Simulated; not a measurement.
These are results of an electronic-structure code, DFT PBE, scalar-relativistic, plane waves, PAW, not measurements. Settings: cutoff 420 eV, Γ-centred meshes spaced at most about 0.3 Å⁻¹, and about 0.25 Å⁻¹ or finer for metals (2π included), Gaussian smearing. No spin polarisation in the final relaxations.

Each of these unrelaxed guesses is relaxed in cell and atoms within its symmetry. A guess keeps its type if space group and coordination stay and the shape of the cell changes little (axis ratios within about 15 %, angles within 6°); the volume may change.

1. B2C3

```
B C
1.0
     2.54008    1.46652    2.10341
    -2.54008    1.46652    2.10341
     0.00000   -2.93304    2.10341
B C
2 3
Direct
  0.25210 0.25210 0.25210
  0.74790 0.74790 0.74790
  0.50000 0.24490 0.75510
  0.75510 0.50000 0.24490
  0.24490 0.75510 0.50000
```

2. As2Se

```
As Se
1.0
     0.00000    4.17937    4.17937
     4.17937    0.00000    4.17937
     4.17937    4.17937    0.00000
As Se
4 2
Direct
  0.12500 0.12500 0.12500
  0.62500 0.12500 0.12500
  0.12500 0.12500 0.62500
  0.12500 0.62500 0.12500
  0.50000 0.50000 0.50000
  0.75000 0.75000 0.75000
```

3. MgCd2S3

```
Mg Cd S
1.0
     4.24274    0.00000    0.00000
    -2.12137    3.67432    0.00000
     0.00000    0.00000    7.45023
Mg Cd S
1 2 3
Cartesian
  0.0000 0.0000 3.7251
  2.1214 1.2248 1.3839
  0.0000 2.4495 6.0663
  2.1214 1.2248 6.3362
  0.0000 2.4495 1.1140
  0.0000 0.0000 0.0000
```

Q: Which keep their type?

A: Guess 2 keeps its type. Symmetry leaves only the cell edge free in guess 2, so these can't change.

```
guess  kept  start group  end group  V start (Å³/atom)  V end  b/a and c/a, end over start  nearest neighbours start  nearest neighbours end
    1    no          R32        R32                9.4    6.8                   1.00, 0.58                  B 6, C 8                B 3, C 4
    2   yes        Fd-3m      Fd-3m               24.3   20.4                   1.00, 1.00               As 6, Se 16             As 6, Se 16
    3    no        P-3m1      P-3m1               19.4   19.8                   1.00, 1.40       Cd 7, Mg 14, S 7/12         Cd 6, Mg 6, S 6
```

Neighbours count within 15 % of an atom's shortest distance; end groups are read at 0.02 Å (0.05 Å in metals).

Cells relaxed within their symmetry can be saddle points.

In counts of neighbours, a slash parts the counts of unlike sites.

Run times: 3 of the runs behind this (PBE cell relaxation; inputs of 5 to 6 atoms) took 76 s to 7.2 min of wall time each, on one thread of Intel Xeon at 2.5 GHz (Skylake/Cascade Lake). Launch command: `dft run input.yaml --threads 1 --pin off --max-ram 2560MiB --backend cpu --events-out ev --progress --plain --runs-dir out`. The hosts were shared, and the program was a development build.
